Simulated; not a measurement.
Cd2SeS as one 4-atom ordering (P4/mmm) on the rocksalt lattice, relaxed with r2SCAN, was run under altered settings. All numbers are computed, without spin polarisation but where a row says otherwise.

```yaml
crystal:
  lattice:
    - [3.94390, 0.00000, 0.00000]
    - [0.00000, 3.94390, 0.00000]
    - [0.00000, 0.00000, 5.56775]
  atoms:
    - { symbol: S, position: [0.00000, 0.00000, 0.00000] }
    - { symbol: Cd, position: [0.00000, 0.00000, 0.50000] }
    - { symbol: Se, position: [0.50000, 0.50000, 0.50000] }
    - { symbol: Cd, position: [0.50000, 0.50000, 0.00000] }
```

The base run's other keys:
```yaml
kpoints:
  mp_grid: { grid: [4, 4, 2] }
hamiltonian:
  xc: hse06
scf:
  occupations: { method: fermi_dirac, width: 0.02 }
  n_extra_bands: 5
```

It takes 29 iterations with 1715 plane waves at 420 eV and 12 k points, and leaves a mean stress of +0.25 GPa. The gap over this mesh is 0.476 eV.

Outcomes, with energy and stress as changes against the base:
```tsv
setting	outcome	ΔF (meV/atom)	Δ mean stress (GPa)	gap on the mesh (eV)	iterations
PBE hybrid, exx coeff -0.2, omega 0.1 1/Å	refused	–	–	–	–
PBE hybrid, exx coeff 0.3, omega 0.1 1/Å	converged	–	-0.5	1.030	26
scf.n_extra_bands: 0	refused	–	–	–	–
basis.ecutwfc: 80	converged, warned	+412607	+76.8	none	46
```
A dash marks a value that wasn't obtained or can't be compared. Stress is positive in compression. The base's mesh is coarse for a hybrid, so its own values aren't converged.

- PBE hybrid, exx coeff -0.2, omega 0.1 1/Å. The input is refused before any iteration. Error: invalid value for `hamiltonian.xc.exx.coeff`: must be finite and in (0, 1]; got -0.2
- PBE hybrid, exx coeff 0.3, omega 0.1 1/Å. That is 30 % exact exchange, screened with ω = 0.1 1/Å, against HSE06's 25 % screened at 0.208 1/Å. The mean stress moves by -0.5 GPa and the gap on the mesh by +0.554 eV (to 1.030). Totals of different functionals aren't comparable. The program warns that on this mesh the truncation of the exchange isn't bounded, so part of the change can be an error of the mesh.
- scf.n_extra_bands: 0. It is rejected at once. Error: inconsistent input (scf.n_extra_bands, scf.occupations.method): n_bands = 31 leaves no empty band above the 31 bands per channel that the deck's 62 electrons occupy, and the occupations search for the Fermi level (a smearing at a finite width, or tetrahedra) […]
- basis.ecutwfc: 80. 129 plane waves in place of 1715. The free energy moves by +412607 meV an atom, the mean stress by +76.8 GPa and the gap on the mesh by -2.768 eV (no gap is left). The basis is too small: these are errors of the cutoff. Warned: cutoff below recommended, filled band counts differ across k points.

Spin-orbit coupling is left out.

The program warns that its thresholds are loose for a hybrid's stress.

The meshes of the hybrids are coarse, so their gaps aren't converged to the digits shown.
